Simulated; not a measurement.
Method: DFT PBE, scalar-relativistic, plane waves, PAW. All cells share a 420 eV cutoff and Γ-centred k meshes spaced about 0.3 Å⁻¹ or finer (0.25 for metals, 2π included). No spin polarisation.

Temperature and zero-point effects are left out.

Compare these two cells of Ge₂Bi₂O, each relaxed at this level.

A.

```cif
data_structure
_symmetry_space_group_name_H-M 'Immm'
_symmetry_Int_Tables_number 71
_cell_length_a 3.1538
_cell_length_b 6.1250
_cell_length_c 12.0367
_cell_angle_alpha 90.000
_cell_angle_beta 90.000
_cell_angle_gamma 90.000
_cell_volume 232.51
loop_
_atom_site_label
_atom_site_type_symbol
_atom_site_symmetry_multiplicity
_atom_site_Wyckoff_symbol
_atom_site_fract_x
_atom_site_fract_y
_atom_site_fract_z
_atom_site_occupancy
Ge1 Ge 4 j 0.00000 0.50000 0.87508 1
Bi1 Bi 4 i 0.00000 0.00000 0.86901 1
O1 O 2 c 0.50000 0.50000 0.00000 1
```

B.

```cif
data_structure
_symmetry_space_group_name_H-M 'Cmmm'
_symmetry_Int_Tables_number 65
_cell_length_a 5.7529
_cell_length_b 13.6508
_cell_length_c 3.2713
_cell_angle_alpha 90.000
_cell_angle_beta 90.000
_cell_angle_gamma 90.000
_cell_volume 256.90
loop_
_atom_site_label
_atom_site_type_symbol
_atom_site_symmetry_multiplicity
_atom_site_Wyckoff_symbol
_atom_site_fract_x
_atom_site_fract_y
_atom_site_fract_z
_atom_site_occupancy
Ge1 Ge 4 i 0.50000 0.36846 0.00000 1
Bi1 Bi 4 j 0.50000 0.11090 0.50000 1
O1 O 2 a 0.00000 0.00000 0.00000 1
```

Question: Which is lower in energy, and by how much?

Answer: B is lower, by 81 meV/atom. A has space group Immm (No. 71), 23.3 Å³/atom and no gap on its mesh; B has space group Cmmm (No. 65), 25.7 Å³/atom and no gap. Counting Bi or Ge atoms around O (for each partner element, those within 1.25 times its shortest distance or 1.15 times the sum of covalent radii, where it is the nearest in units of that sum or under 1.3), A has O 4 and B has O 2. The lower one is the more open, so pressure narrows the difference. In A, Ge has 2 O at 2.18 Å, 3 Ge at 3.01–3.15 Å, 2 Bi at 3.06 Å and 2 Bi at 3.33 Å; around Bi lie 2 Ge at 3.06 Å, 3 Bi at 3.15 Å, 2 Ge at 3.33 Å and 4 O at 3.79 Å; O has 4 Ge at 2.18 Å, 2 O at 3.15 Å and 8 Bi at 3.79 Å. In B, Ge is surrounded by 1 O at 1.80 Å, 2 Ge at 3.27 Å, 4 Bi at 3.32 Å, 1 Ge at 3.59 Å, 2 O at 3.73 Å and 2 Bi at 3.88 Å; Bi is surrounded by 1 Bi at 3.03 Å, 2 Bi at 3.27 Å, 4 Ge at 3.32 Å, 4 O at 3.64 Å and 2 Ge at 3.88 Å; O is surrounded by 2 Ge at 1.80 Å, 2 O at 3.27 Å and 8 Bi at 3.64 Å. Both come from trial cells of a structure search, whose lowest cell (P-3m1, 30.6 Å³/atom) lies 39 meV/atom below the lower of the two.

No dispersion correction is applied, so the spacing and binding between layers, chains or molecules are poorly described (Cmmm), and this can change margins and order among such cells. Spin–orbit coupling, which can matter for Bi, is left out. Cells relaxed within their symmetry can be saddle points. Some candidate types were left out of the draw beforehand, so a known form may be missing.

Run times: 3 of the runs behind this (PBE cell relaxation; inputs of 5 atoms) took 2.3 to 3.4 min of wall time each, on one thread of Arm Neoverse V1. Launch command: `dft run input.yaml --threads 1 --pin off --max-ram 2560MiB --backend cpu --events-out ev --progress --plain --runs-dir out`. The hosts were shared, and the program was a development build.
